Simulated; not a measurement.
# AlCl2 (P1): convergence with xc grid

Aim: find how far xc grid must go before the results for AlCl2 settle, at LDA. This setting moves, with any that are tied to it; all else stays.

Program: an electronic-structure code. These are calculated values, not measurements. Logs are shortened: lines on timing, memory, paths and dates and some standing lists are left out, and cuts for length are marked.

## (1) The cell of the first run

The typed cell holds 3 atoms: a = 4.627 Å, b = 4.627 Å, c = 3.772 Å, α = 90.00°, β = 90.00°, γ = 90.00°.

The cell was built by a generator and needn't be a form met in nature.

The cell isn't the ideal one: atoms moved at random, drawn with an rms of 0.05 Å.

## (2) With xc grid 1

input.yaml reads:

```yaml
crystal:
  lattice:
    - [4.6265386, 0.0, 0.0]
    - [0.0, 4.6265386, 0.0]
    - [0.0, 0.0, 3.77210677]
  atoms:
    - { symbol: Al, position: [0.003473, 0.005478, 0.524169] }
    - { symbol: Cl, position: [0.506212, -0.002036, 0.363323] }
    - { symbol: Cl, position: [-0.0018, 0.494181, 0.370936] }
hamiltonian:
  xc: lda
  pseudopotentials: { kind: paw }
kpoints:
  mp_grid: { grid: [4, 4, 5] }
scf:
  occupations: { method: fermi_dirac, width: 0.1 }
output:
  forces: true
  stress: true
  eigenvalues: true
basis:
  xc_grid: 1
```

Potentials or basis: built-in PAW.

The run is started by

```
> dft run input.yaml --threads 2 --pin off --max-ram 5632MiB --backend cpu --events-out ev --progress --plain --runs-dir out
```

Wall time 2.1 s (2 threads of Arm Neoverse V2, shared host); peak memory 0.33 GiB.

What came out:

```
Free energy            : -2603.2047 eV
Pressure               : -2.5 GPa
Largest force          : 0.244 eV/Å
Band gap on the k mesh : none (metal or under the smearing width)
```

## (3) With xc grid 2

Edit input.yaml of step 2 so:

```diff
@@ -21,2 +21,2 @@
 basis:
-  xc_grid: 1
+  xc_grid: 2
```

Potentials or basis: built-in PAW.

The run is started by

```
> dft run input.yaml --threads 2 --pin off --max-ram 5632MiB --backend cpu --events-out ev --progress --plain --runs-dir out
```

Run time: 2.2 s. Hardware: 2 threads of Arm Neoverse V2, shared host; peak memory 0.33 GiB.

Results:

```yaml
Free_energy: -2603.2047 eV
Pressure: -2.5 GPa
Largest_force: 0.244 eV/Å
Band_gap_on_the_k_mesh: none (metal or under the smearing width)
```

## (4) With xc grid 3

Edit input.yaml of step 3 so:

```diff
@@ -21,2 +21,2 @@
 basis:
-  xc_grid: 2
+  xc_grid: 3
```

The run is started by

```
> dft run input.yaml --threads 2 --pin off --max-ram 5632MiB --backend cpu --events-out ev --progress --plain --runs-dir out
```

Wall time 2.2 s (2 threads of Arm Neoverse V2, shared host); peak memory 0.34 GiB.

It converged, with:

```yaml
Free_energy: -2603.2047 eV
Pressure: -2.5 GPa
Largest_force: 0.244 eV/Å
Band_gap_on_the_k_mesh: none (metal or under the smearing width)
```

## (5) With xc grid 4

Edit input.yaml of step 4 so:

```diff
@@ -21,2 +21,2 @@
 basis:
-  xc_grid: 3
+  xc_grid: 4
```

The run is started by

```
> dft run input.yaml --threads 2 --pin off --max-ram 5632MiB --backend cpu --events-out ev --progress --plain --runs-dir out
```

It took 2.3 s on 2 threads of Arm Neoverse V2, shared host; peak memory 0.35 GiB.

Results (log left out):

- Free energy: -2603.2047 eV
- Pressure: -2.5 GPa
- Largest force: 0.244 eV/Å
- Band gap on the k mesh: none (metal or under the smearing width)

## (6) With xc grid 5

Edit input.yaml of step 5 so:

```diff
@@ -21,2 +21,2 @@
 basis:
-  xc_grid: 4
+  xc_grid: 5
```

Potentials or basis: built-in PAW.

The run is started by

```
> dft run input.yaml --threads 2 --pin off --max-ram 5632MiB --backend cpu --events-out ev --progress --plain --runs-dir out
```

The program printed:

```text
Warning: RAYON_NUM_THREADS=2 ignored (pool sized by the plan → 2); use --threads N
Engine: dft, aarch64-unknown-linux-gnu
Pseudopotentials: kind: paw
Pseudopotential: Al, paw, valence charge 3, recommended cutoff 420 eV (normal), Al.paw
Pseudopotential: Cl, paw, valence charge 7, recommended cutoff 420 eV (normal), Cl.paw
Functional definition: SPW92
  exchange = slater_x
  correlation = pw_c
Crystal: 3 atoms, lattice volume = 80.741 Å³
Basis set: ecut = 420 eV, 1597 PW (Γ), exchange–correlation on 160×160×135 points (125 copies of the dense FFT grid, shifted against one another)
Bands: 13, of which v1, the nominal top of the filled ones, is band 9 counted from 1 (8 counted from 0)
Symmetry: 1 space group operations
Space group: P1 (ITA 1), of the structure as read, at distance tolerance 4.3e-5 Å
k-points: 42 of 80 (time reversal used)
Non-local potential: Al, projectors of the file, l = 0: 2, l = 1: 2, l = 2: 1
Non-local potential: Cl, projectors of the file, l = 0: 2, l = 1: 2, l = 2: 2
PAW form: soft (Blöchl's): semilocal exchange-correlation on the pseudo side does not see the compensation charge
PAW frozen core: Al, regenerated for the run's functional, and the local potential with it (the file was generated under x = pbe(κ = 0.804, μ = 0.2195149727645171), c = pbe(β = 0.06672455060314922))
PAW frozen core: Cl, regenerated for the run's functional, and the local potential with it (the file was generated under x = pbe(κ = 0.804, μ = 0.2195149727645171), c = pbe(β = 0.06672455060314922))
PAW one-centre angular grid: Al, 110 points (default); XC on 64 Gauss nodes
PAW one-centre angular grid: Cl, 110 points (default); XC on 64 Gauss nodes
Initial density: superposition of atomic densities (neutral atoms: chi_scale 0, normalization atom), corrected by the library's trained network
Initial wavefunctions: pseudopotential atomic-orbital guess
Functional: x = slater, c = lda
SCF iter   1: F=—  HF=-2603.213623 eV  |F-HF|=—  |Δ(HF+E_count)|=         —  Δρ=5.99e-3  dr2=3.05e-2  ethr=1.77e-3  ⟨swp⟩=7.5  Hψ=3845  notcnv=0
preconditioner: auto → LDOS  [metal: Δε(μ)=0.195 eV  Ē_g=11.265 eV  σ=0.100 eV  W_gap=0.45  n_scr=10 (ndim 8)  ℏωp=17.0 eV  f_vac=0.080  D(μ)=1.33/eV (n_scr^D=6)  β→1.0]
SCF iter   2: F=—  HF=-2603.205386 eV  |F-HF|=—  |Δ(HF+E_count)|=   8.24e-3  Δρ=1.68e-3  dr2=2.73e-3  ethr=1.79e-4  ⟨swp⟩=2.2  Hψ=1201  notcnv=0
SCF iter   3: F=—  HF=-2603.204726 eV  |F-HF|=—  |Δ(HF+E_count)|=   6.60e-4  Δρ=3.31e-4  dr2=1.25e-4  ethr=1.61e-5  ⟨swp⟩=2.2  Hψ=874  notcnv=0
SCF iter   4: F=—  HF=-2603.204703 eV  |F-HF|=—  |Δ(HF+E_count)|=   2.33e-5  Δρ=8.51e-5  dr2=6.66e-6  ethr=7.34e-7  ⟨swp⟩=2.0  Hψ=802  notcnv=0
SCF iter   5: F=—  HF=-2603.204698 eV  |F-HF|=—  |Δ(HF+E_count)|=   4.64e-6  Δρ=3.41e-5  dr2=1.42e-6  ethr=3.92e-8  ⟨swp⟩=2.1  Hψ=852  notcnv=0
SCF iter   6: F=—  HF=-2603.204698 eV  |F-HF|=—  |Δ(HF+E_count)|=   2.00e-7  Δρ=1.10e-5  dr2=1.89e-7  ethr=8.33e-9  ⟨swp⟩=2.6  Hψ=879  notcnv=0
SCF iter   7: F=-2603.204698 eV  HF=-2603.204698 eV  |F-HF|=3.58e-8  |Δ(HF+E_count)|=   2.03e-8  Δρ=5.98e-6  dr2=4.98e-8  ethr=5.88e-10  ⟨swp⟩=4.7  Hψ=2135  notcnv=0
SCF 1 converged in 7 iterations: F = -2603.204698 eV  dr2 = 4.98e-8
SCF converged after 7 iterations
Free energy (F): -2603.204698 eV
Harris-Foulkes:  -2603.204698 eV  (|F-HF|=3.58e-8)
Internal energy: -2603.161111 eV  (E = F + TS)
E sigma→0 (E₀):  -2603.182905 eV
Entropy (-TS):   -0.043587 eV (-14.529 meV/atom)
Fermi energy:    2.957331 eV
--- Per-component energies (eV) ---
  E_band       = -67.789666
  E_kinetic    = 342.328128
  E_local      = -602.859120  (includes V_loc(G=0)·N_el)
  E_nonlocal   = 71.130705
  E_hartree    = 195.368306
  E_xc         = -249.027377
  E_vxc        = -269.472579  (∫ρ·V_xc dr)
  E_paw        = -1692.989862  (= ΣΔE_a)
  E_vpaw       = 0.348357  (= ΣTr[D̂ρ^β])
  E_aug_tail   = 0.000197  (compensation charges beyond the density's cutoff)
  E_ewald      = -667.548789
  E_core_change = 0.436700  (= ΣΔE_core)
  E_smearing   = -0.043587  (= −TS)
  E_closure    = -0.000000  (closes the sum)
  Σ components = -2603.204698   (vs F -2603.204698, Δ=0.00e0)
--- Forces (eV/Å), atoms counted from 1 ---
  atom   1  Al     0.02842701    -0.07314502    -0.23138103
  atom   2  Cl    -0.10317762    -0.05476577     0.12170725
  atom   3  Cl     0.07477675     0.12790053     0.10966073
  max |Σ_I F_I| component: 2.61e-5 eV/Å
--- Stress (GPa, compression-positive) ---
       -2.267921       0.022927       0.057203
        0.022928      -1.802389      -0.108929
        0.057203      -0.108929      -3.375183
  P = ⅓ Tr σ = -2.4818 GPa (-24.818 kbar)
--- Band table (eV; the first three rows and the last of 42) ---
  k-point 0: bands = ["-13.5816", "-12.3879", "-3.3303", "-3.2930", "-1.0033", "0.1403", "0.1542", "0.2192", "0.6153", "5.6858", "8.6528", "8.6946", "9.7410"]
  k-point 1: bands = ["-13.5224", "-12.3483", "-3.2530", "-3.2143", "-1.7559", "-0.1576", "0.1858", "0.2020", "1.1238", "5.8802", "8.4600", "8.5035", "8.5611"]
  k-point 2: bands = ["-13.4229", "-12.2827", "-3.1224", "-3.0798", "-2.6128", "-0.6878", "0.2563", "0.2702", "1.9140", "5.0826", "7.2361", "7.2832", "9.1735"]
  k-point 41: bands = ["-12.8122", "-12.7797", "-5.2644", "-1.9392", "-1.4141", "-1.4052", "-0.6929", "1.1290", "2.0886", "7.3535", "7.3880", "7.8029", "8.1288"]
```

It took 2.5 s on 2 threads of Arm Neoverse V2, shared host; peak memory 0.37 GiB.

Results:

| Property | Result |
| --- | --- |
| Free energy | -2603.2047 eV |
| Pressure | -2.5 GPa |
| Largest force | 0.244 eV/Å |
| Band gap on the k mesh | none (metal or under the smearing width) |

## (7) Summary

| xc grid | energy less the tightest run, at zero smearing (meV/atom) | SCF cycles | CPU time (s) | peak memory (GiB) |
| --- | --- | --- | --- | --- |
| 1 | 0.00 | 7 | 4 | 0.33 |
| 2 | 0.00 | 7 | 4.2 | 0.33 |
| 3 | 0.00 | 7 | 4.2 | 0.34 |
| 4 | 0.00 | 7 | 4.4 | 0.35 |
| 5 | 0.00 | 7 | 4.8 | 0.37 |

Against the tightest run, the energy stays within 1 meV/atom from 1 on. The tightest run that finished is the yardstick and may itself not be fully converged.

Caveats: an odd number of electrons without spin polarisation forces a metal; a magnetic or distorted state may lie lower; the PAW data sets come from PBE, with cores solved anew for the run's functional, which leaves a small shift of forces and pressure.
